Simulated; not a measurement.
# TaN/GaN/Mg under bias, part 2 of 4

Wanted: I(V) for TaN/GaN/Mg. The lower electrode is TaN rock salt(111), the upper one Mg hcp(0001); the barrier is GaN zinc blende(111) (whole bilayers). In the first transport cell, after relaxation, the nearest pair of electrode and barrier is Ta–N at 2.49 Å, at a slant, at the lower face and Mg–Ga at 3.02 Å, at a slant, at the upper one. All share a net of side 3.125 Å, which strains the lower electrode by +0.0 %, the upper one by -2.0 % and the barrier by -2.9 %, against typed lattice constants near PBE's. The first steps treat the bulk electrodes alone.

PBE DFT, plane waves, PAW files (the session's first sound run).

So far: The starting structure; Layer spacing of the electrode, 6 atoms, electrode TaN rock salt(111).

## Step 3: The strained electrode, 2 atoms, electrode Mg hcp(0001)

System of this step: Mg. Symmetry: P6_3/mmc, No. 194, hexagonal system. Conventional cell: a = 3.125 Å, b = 3.125 Å, c = 5.264 Å, α = 90.00°, β = 90.00°, γ = 120.00°. Mg has 12 Mg at 3.12 to 3.19 Å nearest.

The electrode is held to the junction's net and relaxed along the normal; its spacing is used for the ideal lead layers.

File input.yaml:

```yaml
crystal:
  lattice:
    - [3.125, 0.0, 0.0]
    - [-1.5625, 2.7063293868, 0.0]
    - [0.0, 0.0, 5.2640266458]
  atoms:
    - { symbol: Mg, position: [0.0, 0.0, 0.0] }
    - { symbol: Mg, position: [0.3333333333, 0.6666666667, 0.5] }
kpoints:
  mp_grid: { grid: [12, 12, 6] }
scf:
  occupations: { method: fermi_dirac, width: 0.1 }
  max_iter: 150
hamiltonian:
  xc: pbe
relax:
  f_tol: 0.01
  max_steps: 40
  cell: { fix: [a, b, angles] }
```

On the command line:

```
dft run input.yaml --threads 8 --pin off --max-ram 20480MiB --backend cpu --events-out ev --progress --plain --runs-dir out
```

Numbers of over 12 decimals in the logs are rounded to 6 here.

The log of the run:

```text
[...]
Crystal: 2 atoms, lattice volume = 44.519 Å³
Basis set: ecut = 420 eV, 881 PW (Γ), exchange–correlation on 48×48×72 points (8 copies of the dense FFT grid, shifted against one another)
Bands: 14, of which v1, the nominal top of the filled ones, is band 10 counted from 1 (9 counted from 0)
Symmetry: 24 space group operations
[...]
k-points: 76 of 864
[...]
SCF iter   1: F=—  HF=-3847.604156 eV  |F-HF|=—  |Δ(HF+E_count)|=         —  Δρ=7.54e-4  dr2=2.75e-4  ethr=1.77e-3  ⟨swp⟩=5.1  Hψ=5350  notcnv=0
[...]
SCF iter   6: F=-3847.603847 eV  HF=-3847.603847 eV  |F-HF|=2.26e-9  |Δ(HF+E_count)|=   1.47e-7  Δρ=3.50e-6  dr2=5.18e-9  ethr=5.00e-10  ⟨swp⟩=4.0  Hψ=3077  notcnv=0
SCF 1 converged in 6 iterations: F = -3847.603847 eV  dr2 = 5.18e-9
[...]
relax step   1: F+E_penalty+E_count = -3847.60384729 eV  Δ(F+E_penalty+E_count) = +0.000e0 eV  max|allowed force component| = 5.320e-17 eV/Å  Δτ_max = 0.0000 Å  P = +1.283 GPa  Ω = 44.519 Å³  fix = [a, b, alpha, beta, gamma]  reactions: a +2.344, b +2.344 GPa  (6 SCF iters, dr2 threshold 1.00e-7 eV, accepted)
Crystal: 2 atoms, lattice volume = 44.168 Å³
[...]
SCF iter   3: F=-3847.605104 eV  HF=-3847.605104 eV  |F-HF|=1.05e-9  |Δ(HF+E_count)|=   2.10e-6  Δρ=3.08e-6  dr2=3.53e-9  ethr=1.00e-9  ⟨swp⟩=3.8  Hψ=4127  notcnv=0
SCF 2 converged in 3 iterations: F = -3847.605104 eV  dr2 = 3.53e-9
relax step   2: F+E_penalty+E_count = -3847.60510426 eV  Δ(F+E_penalty+E_count) = -1.257e-3 eV  max|allowed force component| = 6.245e-17 eV/Å  Δτ_max = 0.0000 Å  P = +1.575 GPa  Ω = 44.168 Å³  energy of the carried Pulay correction = +7.491e-6 eV  fix = [a, b, alpha, beta, gamma]  reactions: a +2.503, b +2.503 GPa  (3 SCF iters, dr2 threshold 2.00e-7 eV, accepted)
Crystal: 2 atoms, lattice volume = 43.991 Å³
[...]
SCF iter   3: F=-3847.605240 eV  HF=-3847.605240 eV  |F-HF|=7.55e-11  |Δ(HF+E_count)|=   5.24e-7  Δρ=1.64e-6  dr2=1.05e-9  ethr=9.82e-10  ⟨swp⟩=4.5  Hψ=3733  notcnv=0
SCF 3 converged in 3 iterations: F = -3847.605240 eV  dr2 = 1.05e-9
relax step   3: F+E_penalty+E_count = -3847.60524048 eV  Δ(F+E_penalty+E_count) = -1.362e-4 eV  max|allowed force component| = 4.395e-17 eV/Å  Δτ_max = 0.0000 Å  P = +1.731 GPa  Ω = 43.991 Å³  energy of the carried Pulay correction = +1.128e-5 eV  fix = [a, b, alpha, beta, gamma]  reactions: a +2.575, b +2.575 GPa  (3 SCF iters, dr2 threshold 1.96e-7 eV, accepted)
[...]
SCF iter   4: F=-3847.605229 eV  HF=-3847.605229 eV  |F-HF|=2.73e-12  |Δ(HF+E_count)|=  3.18e-12  Δρ=1.61e-7  dr2=4.76e-12  ethr=1.00e-12  ⟨swp⟩=5.0  Hψ=3881  notcnv=0
SCF 4 converged in 4 iterations: F = -3847.605229 eV  dr2 = 4.76e-12
relax step   4: F+E_penalty+E_count = -3847.60522931 eV  Δ(F+E_penalty+E_count) = +1.118e-5 eV  max|allowed force component| = 4.048e-17 eV/Å  Δτ_max = 0.0000 Å  P = +1.732 GPa  Ω = 43.991 Å³  fix = [a, b, alpha, beta, gamma]  reactions: a +2.575, b +2.575 GPa  stress off target by 4.53e-2 GPa on what of the cell is left free  SCF on the basis re-selected at this cell (its energy is not comparable with the rows above)  (4 SCF iters)
[...]
SCF converged after 4 iterations
Free energy (F): -3847.605229 eV
[...]
Internal energy: -3847.577805 eV  (E = F + TS)
E sigma→0 (E₀):  -3847.591517 eV
Entropy (-TS):   -0.027424 eV (-13.712 meV/atom)
Fermi energy:    6.001339 eV
[...]
--- Stress (GPa, compression-positive) ---
        2.574723      -0.000000       0.000000
        0.000000       2.574723      -0.000000
       -0.000000      -0.000000       0.045286
  P = ⅓ Tr σ = 1.7316 GPa (17.316 kbar)
--- Relaxed structure (3 steps of the walk, 3 accepted, 1 SCFs on fresh bases) ---
[...]
cell:  # Å, volume = 43.9905 Å³
    - [3.125000, 0, 0]
    - [-1.562500, 2.706329, 0]
    - [0, 0, 5.201496]
  atoms:
    - { symbol: Mg, position: [9.25185853962003e-18, -5.08852219630634e-17, 0] }
    - { symbol: Mg, position: [0.333333, 0.666667, 0.5] }
```

Wall time 1.3 s (8 threads of Arm Neoverse V1, shared host); peak memory 0.34 GiB; 7.5 s of CPU time.

Relaxation path:

```
step  energy less that of the first step (eV)  largest force component (eV/Å)  pressure (GPa)  volume (Å³)
   1                                   0.0000                          0.0000            1.28        44.52
   2                                  -0.0013                          0.0000            1.58        44.17
   3                                  -0.0014                          0.0000            1.73        43.99
  4*                                  -0.0014                          0.0000            1.73        43.99
```

Relaxation steps marked * repeat the geometry before them on a plane-wave basis chosen anew for their cell, so energy and pressure can jump there.

Forces are held to the 24 operations that the run works with; a distortion that breaks them can't arise in this run.

```
conventional cell, symmetrised  before  after  change
                         a (Å)   3.125  3.125  -0.0 %
                         b (Å)   3.125  3.125  -0.0 %
                         c (Å)   5.264  5.201  -1.2 %
              volume (Å³/atom)   22.26  22.00  -1.2 %
```

Final coordinates:

```
Mg
1.0
     3.12500    0.00000    0.00000
    -1.56250    2.70633    0.00000
     0.00000    0.00000    5.20150
Mg
2
Cartesian
  0.0000 0.0000 0.0000
  0.0000 1.8042 2.6007
```

Numbers from this step:

```
free energy  : -3847.6052 eV
Fermi energy : 6.001 eV
pressure     : 1.732 GPa
```

## Step 4: Relaxing the interfaces

System of this step: TaN/GaN/Mg. The cell holds 14 atoms: 5 N, 2 Ta, 3 Ga and 4 Mg. Its edges and angles: a = 3.125 Å, b = 3.125 Å, c = 37.408 Å, α = 90.0°, β = 90.0°, γ = 120.0°. Vacuum lies along c.

Tunnelling depends exponentially on distance, so the interfaces are relaxed first. A short slab in vacuum serves: only the barrier and the layers next to it are taken over, and later cells can add or drop layers in the barrier's middle. The dipole correction removes the field that unlike faces would set up across the vacuum.

File input.yaml:

```yaml
crystal:
  lattice:
    - [3.125, 0.0, 0.0]
    - [-1.5625, 2.7063293868, 0.0]
    - [0.0, 0.0, 37.4075469195]
  atoms:
    - { symbol: "N", position: [0.0, 0.0, 0.2138605885] }
    - { symbol: Ta, position: [0.33333333, 0.66666667, 0.2479730052] }
    - { symbol: "N", position: [0.66666667, 0.33333333, 0.2820854218] }
    - { symbol: Ta, position: [0.0, 0.0, 0.3161978385] }
    - { symbol: "N", position: [0.33333333, 0.66666667, 0.3609011576] }
    - { symbol: Ga, position: [0.66666667, 0.33333333, 0.3788100977] }
    - { symbol: "N", position: [0.66666667, 0.33333333, 0.4325369179] }
    - { symbol: Ga, position: [0.0, 0.0, 0.4504458579] }
    - { symbol: "N", position: [0.0, 0.0, 0.5041726781] }
    - { symbol: Ga, position: [0.33333333, 0.66666667, 0.5220816181] }
    - { symbol: Mg, position: [0.66666667, 0.33333333, 0.5750579421] }
    - { symbol: Mg, position: [0.33333333, 0.66666667, 0.6454184319] }
    - { symbol: Mg, position: [0.66666667, 0.33333333, 0.7157789217] }
    - { symbol: Mg, position: [0.33333333, 0.66666667, 0.7861394115] }
kpoints:
  mp_grid: { grid: [8, 8, 1] }
scf:
  occupations: { method: fermi_dirac, width: 0.1 }
  max_iter: 150
hamiltonian:
  xc: pbe
efield:
  axis: 3
  dipole_correction: true
relax:
  f_tol: 0.04
  max_steps: 60
output:
  forces: true
```

The log of the run:

```text
[...]
Crystal: 14 atoms, lattice volume = 316.366 Å³
Basis set: ecut = 420 eV, 6125 PW (Γ), exchange–correlation on 48×48×512 points (8 copies of the dense FFT grid, shifted against one another)
Bands: 79, of which v1, the nominal top of the filled ones, is band 65 counted from 1 (64 counted from 0)
Symmetry: 6 space group operations
[...]
k-points: 10 of 64 (time reversal used)
[...]
SCF iter   1: F=—  HF=-40830.893819 eV  |F-HF|=—  |Δ(HF+E_count)|=         —  Δρ=6.10e-3  dr2=4.30e0  ethr=1.77e-3  p=0.139 e·Å  D=7.96e-2 V/Å  ΔV_dip=-2.98 eV  dr2_dipole=5.58e-1  V_vac-E_F(+/−)=3.75/6.72 eV  ⟨swp⟩=11.8  Hψ=4120  notcnv=0  defer=3
efield: sawtooth ramp at fractional position 0.9500 (placed from the atoms, in the widest stretch of the axis that holds none; the zero of the levels goes with the place), width 0.1000; the density the first Hamiltonian is built on has a dipole p = 0.139 e·Å; the dipole correction subtracts the counter field D = 7.96e-2 V/Å, which shifts the + side's vacuum level by -2.98 eV against the − side's; the planar-averaged density in the ramp window peaks in size at 8.6e-5 e/Å³
[...]
SCF iter   2: F=—  HF=-40830.848251 eV  |F-HF|=—  |Δ(HF+E_count)|=   4.56e-2  Δρ=9.02e-3  dr2=2.43e0  ethr=1.77e-3  p=0.199 e·Å  D=1.14e-1 V/Å  ΔV_dip=-4.26 eV  dr2_dipole=1.25e0  V_vac-E_F(+/−)=3.78/8.04 eV  ⟨swp⟩=2.5  Hψ=1042  notcnv=0  defer=11
[...]
SCF iter   7: F=-40830.760530 eV  HF=-40830.760536 eV  |F-HF|=5.98e-6  |Δ(HF+E_count)|=   9.64e-7  Δρ=2.25e-5  dr2=5.65e-6  ethr=3.08e-8  p=0.175 e·Å  D=1.00e-1 V/Å  ΔV_dip=-3.75 eV  dr2_dipole=1.16e-6  V_vac-E_F(+/−)=3.73/7.48 eV  ⟨swp⟩=5.0  Hψ=2934  notcnv=0
SCF 1 converged in 7 iterations: F = -40830.760530 eV  dr2 = 5.65e-6
[...]
relax step   1: F+E_penalty+E_count = -40830.76052960 eV  Δ(F+E_penalty+E_count) = +0.000e0 eV  max|allowed force component| = 5.026e0 eV/Å  Δτ_max = 0.0000 Å  (7 SCF iters, dr2 threshold 4.00e-5 eV, accepted)
[...]
SCF iter   1: F=—  HF=-40832.354138 eV  |F-HF|=—  |Δ(HF+E_count)|=         —  Δρ=1.41e-2  dr2=1.06e0  ethr=7.98e-4  p=0.175 e·Å  D=1.00e-1 V/Å  ΔV_dip=-3.75 eV  dr2_dipole=4.68e-1  V_vac-E_F(+/−)=3.70/7.45 eV  ⟨swp⟩=1.9  Hψ=3182  notcnv=0  defer=10
efield: sawtooth ramp at fractional position 0.9500 (handed on by an earlier solve), width 0.1000; the density the first Hamiltonian is built on has a dipole p = 0.175 e·Å; the dipole correction subtracts the counter field D = 1.00e-1 V/Å, which shifts the + side's vacuum level by -3.75 eV against the − side's; the planar-averaged density in the ramp window peaks in size at 1.1e-5 e/Å³
[...]
SCF iter   2: F=—  HF=-40832.323635 eV  |F-HF|=—  |Δ(HF+E_count)|=   3.05e-2  Δρ=1.34e-2  dr2=6.03e-1  ethr=7.98e-4  p=0.054 e·Å  D=3.10e-2 V/Å  ΔV_dip=-1.16 eV  dr2_dipole=5.31e-5  V_vac-E_F(+/−)=3.70/4.86 eV  ⟨swp⟩=4.5  Hψ=1819  notcnv=0  defer=10
[...]
SCF iter   6: F=-40832.144529 eV  HF=-40832.144534 eV  |F-HF|=4.76e-6  |Δ(HF+E_count)|=   6.84e-6  Δρ=5.56e-5  dr2=9.00e-6  ethr=7.69e-8  p=0.106 e·Å  D=6.07e-2 V/Å  ΔV_dip=-2.27 eV  dr2_dipole=2.55e-6  V_vac-E_F(+/−)=3.72/5.99 eV  ⟨swp⟩=3.8  Hψ=3285  notcnv=0
SCF 2 converged in 6 iterations: F = -40832.144529 eV  dr2 = 9.00e-6
relax step   2: F+E_penalty+E_count = -40832.14452927 eV  Δ(F+E_penalty+E_count) = -1.384e0 eV  max|allowed force component| = 1.274e0 eV/Å  Δτ_max = 0.1950 Å  (6 SCF iters, dr2 threshold 1.00e-4 eV, accepted)
[...]
SCF iter   6: F=-40832.405652 eV  HF=-40832.405660 eV  |F-HF|=8.02e-6  |Δ(HF+E_count)|=   1.20e-5  Δρ=3.03e-5  dr2=6.33e-6  ethr=6.48e-8  p=0.095 e·Å  D=5.43e-2 V/Å  ΔV_dip=-2.03 eV  dr2_dipole=2.72e-6  V_vac-E_F(+/−)=3.71/5.74 eV  ⟨swp⟩=4.8  Hψ=2695  notcnv=0
SCF 3 converged in 6 iterations: F = -40832.405652 eV  dr2 = 6.33e-6
[...]
relax step   3: F+E_penalty+E_count = -40832.40565151 eV  Δ(F+E_penalty+E_count) = -2.611e-1 eV  max|allowed force component| = 5.602e-1 eV/Å  Δτ_max = 0.1948 Å  (6 SCF iters, dr2 threshold 1.00e-4 eV, accepted)
[...]
relax step   4: F+E_penalty+E_count = -40832.47743672 eV  Δ(F+E_penalty+E_count) = -7.179e-2 eV  max|allowed force component| = 4.437e-1 eV/Å  Δτ_max = 0.2000 Å  (6 SCF iters, dr2 threshold 2.02e-5 eV, accepted)
[...]
relax step   5: F+E_penalty+E_count = -40832.50025193 eV  Δ(F+E_penalty+E_count) = -2.282e-2 eV  max|allowed force component| = 3.791e-1 eV/Å  Δτ_max = 0.0956 Å  (6 SCF iters, dr2 threshold 3.81e-5 eV, accepted)
[...]
relax step   6: F+E_penalty+E_count = -40832.50465254 eV  Δ(F+E_penalty+E_count) = -4.401e-3 eV  max|allowed force component| = 4.040e-2 eV/Å  Δτ_max = 0.0195 Å  (4 SCF iters, dr2 threshold 9.02e-5 eV, accepted)
[...]
SCF iter   5: F=-40832.504672 eV  HF=-40832.504672 eV  |F-HF|=2.62e-10  |Δ(HF+E_count)|=   2.53e-9  Δρ=4.10e-7  dr2=2.91e-9  ethr=7.69e-11  p=0.100 e·Å  D=5.70e-2 V/Å  ΔV_dip=-2.13 eV  dr2_dipole=9.72e-10  V_vac-E_F(+/−)=3.64/5.77 eV  ⟨swp⟩=5.0  Hψ=2722  notcnv=0
[...]
SCF 7 converged in 5 iterations: F = -40832.504672 eV  dr2 = 2.91e-9
relax step   7: F+E_penalty+E_count = -40832.50467209 eV  Δ(F+E_penalty+E_count) = -1.955e-5 eV  max|allowed force component| = 3.975e-2 eV/Å  Δτ_max = 0.0000 Å  (5 SCF iters, accepted)
SCF converged after 5 iterations
Free energy (F): -40832.504672 eV
[...]
Internal energy: -40832.378926 eV  (E = F + TS)
E sigma→0 (E₀):  -40832.441799 eV
Entropy (-TS):   -0.125746 eV (-8.982 meV/atom)
Fermi energy:    5.299819 eV
Dipole field:    D = 0.057043 V/Å  (p = 0.099731 e·Å, saw-weighted, corrected)
Work function:   Φ+ = 3.6356 eV   Φ− = 5.7697 eV
Levels:          The Fermi level and band energies are counted from a zero that moves with the ramp; work functions are not
Vacuum region:   at the solve's end the planar-averaged density reaches 2.38e-5 e/Å³ inside the ramp window [0.9233, 0.0767] (bound 1e-5 e/Å³), and -1.11e-5 e/Å³ on another of its planes; by the running means of the window's planes the mean density over a ramp is at most 1.79e-5 e/Å³, which is held to the bound (the quickstart, § The vacuum guard, A window that rings)
[...]
--- Forces (eV/Å), atoms counted from 1 ---
  atom   1  N      0.00000000    -0.00000000     0.02440475
  atom   2  Ta     0.00000000    -0.00000000    -0.01548338
  atom   3  N     -0.00000000     0.00000000    -0.02405837
  atom   4  Ta     0.00000000    -0.00000000     0.02058211
  atom   5  N     -0.00000000     0.00000000    -0.00030630
  atom   6  Ga     0.00000000    -0.00000000     0.03368328
  atom   7  N     -0.00000000     0.00000000    -0.03974557
  atom   8  Ga     0.00000000    -0.00000000    -0.00907330
  atom   9  N     -0.00000000     0.00000000     0.02211444
  atom  10  Ga     0.00000000    -0.00000000    -0.03124093
  atom  11  Mg    -0.00000000     0.00000000     0.01664571
  atom  12  Mg     0.00000000    -0.00000000     0.00059311
  atom  13  Mg    -0.00000000     0.00000000    -0.00047537
  atom  14  Mg     0.00000000    -0.00000000     0.00235376
  max |Σ_I F_I| component: 6.06e-6 eV/Å
--- Relaxed structure (7 steps of the walk, 7 accepted, 0 SCFs on fresh bases) ---
  F+E_penalty+E_count = -40832.50467209 eV   max|allowed force component| = 3.975e-2 eV/Å
  atoms:
    - { symbol: N, position: [2.5388162940915186e-19, 0, 0.214434] }
    - { symbol: Ta, position: [0.333333, 0.666667, 0.238805] }
    - { symbol: N, position: [0.666667, 0.333333, 0.274674] }
    - { symbol: Ta, position: [-3.5170424030288325e-18, 0, 0.308259] }
    - { symbol: N, position: [0.333333, 0.666667, 0.354072] }
    - { symbol: Ga, position: [0.666667, 0.333333, 0.377674] }
    - { symbol: N, position: [0.666667, 0.333333, 0.429097] }
    - { symbol: Ga, position: [-5.267104288190155e-19, 0, 0.449257] }
    - { symbol: N, position: [-1.6608763898309626e-18, 0, 0.500423] }
    - { symbol: Ga, position: [0.333333, 0.666667, 0.522006] }
    - { symbol: Mg, position: [0.666667, 0.333333, 0.586600] }
    - { symbol: Mg, position: [0.333333, 0.666667, 0.655938] }
    - { symbol: Mg, position: [0.666667, 0.333333, 0.725064] }
    - { symbol: Mg, position: [0.333333, 0.666667, 0.795157] }
```

Wall time 19 s (8 threads); peak memory 1.2 GiB; 2.3 min of CPU time.

Relaxation path:

```
step  energy less that of the first step (eV)  largest force component (eV/Å)
   1                                   0.0000                          5.0261
   2                                  -1.3840                          1.2742
   3                                  -1.6451                          0.5602
   4                                  -1.7169                          0.4437
   5                                  -1.7397                          0.3791
   6                                  -1.7441                          0.0404
   7                                  -1.7441                          0.0397
```

Forces are held to the 6 operations that the run works with; a distortion that breaks them can't arise in this run.

The atoms that moved most (Å):

```
atom     dx     dy      dz  length
Mg11  0.000  0.000   0.432   0.432
Mg12  0.000  0.000   0.394   0.394
Mg13  0.000  0.000   0.347   0.347
 Ta2  0.000  0.000  -0.343   0.343
Mg14  0.000  0.000   0.337   0.337
 Ta4  0.000  0.000  -0.297   0.297
  N3  0.000  0.000  -0.277   0.277
  N5  0.000  0.000  -0.255   0.255
```

Numbers from this step:

```
free energy  : -40832.5047 eV
Fermi energy : 5.300 eV
```

The largest force component on a free atom ends at 0.040 eV/Å. At one or more of this run's solves the program warned of density in the dipole ramp over its bound, where dipole, forces and levels can be off.

(Part 2 of 4 ends here.)

[Logs are printed without paths, hosts, clocks, repeated set-up lines and the standing remarks that a program may print on its own settings, such as how far it seeks lower states.]

[Hosts, paths, dates, database ids (printed as entryN), source tags and the programs' standing remarks are cut or masked in the printed files.]
